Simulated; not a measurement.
**Calculated ¹¹B NMR of the central transition for B4C**

Cell: a computed structure from the Materials Project (it need not be an observed phase), its atoms then relaxed with PBE in this cell.

Space group R-3m:H (No. 166); a = 5.6335, c = 12.0774 Å, γ = 120.00°.

| site | Wyckoff | site symmetry | x | y | z |
| --- | --- | --- | --- | --- | --- |
| B1 | 18h | .m | 0.6682 | 0.8341 | 0.6405 |
| B7 | 18h | .m | 0.7842 | 0.8921 | 0.8861 |
| C13 | 6c | 3m | 0.0000 | 0.0000 | 0.6103 |
| C15 | 3b | -3m | 0.0000 | 0.0000 | 0.5000 |

One atom of each set is listed; the run and its k-mesh use a cell of 15 atoms with edges of 5.18, 5.18, 5.18 Å.

Level of theory: DFT, r2SCAN, plane waves and PAW, scalar-relativistic, 500 eV cutoff, Γ-centred 7×7×7 k-points, Fermi–Dirac smearing 0.05 eV.

¹¹B has I = 3/2 and Q = 40.59 mb (Pyykkö 2018); at 11.7 T its Larmor frequency is ν₀ = 159.9 MHz. Only the quadrupole interaction is simulated: positions count from each site's isotropic chemical shift, and J coupling is left out, as are shift anisotropy and dipolar coupling, which fast spinning averages.

The B sites: B1 (6 atoms; 1 C at 1.66 Å, 5 B at 1.75–1.79 Å); B7 (6 atoms; 6 B at 1.71–1.82 Å).

Fitted components of the simulated spectrum:

```json
{"component": "A", "|C_Q| (MHz)": "0.558", "η": "0.06"}
{"component": "B", "|C_Q| (MHz)": "1.26", "η": "0.09"}
```

**Question.** Which site most likely gives which component?

**Answer.** By the calculation, A is B1, B is B7. Like point charges on the first shell alone (each adding as 1/d³) would give the same order.

The largest force is 0.4 eV/Å, so the atoms aren't at the calculated equilibrium and relaxing them would move these values.

Hardware: 1 thread of Arm Neoverse V1 (aarch64; 8 cores open to the job, memory cap 2.5 GiB, no GPU), a shared host with a load of 0.5 a core. Wall time 37 s, CPU time 37 s, peak memory 0.71 GiB.
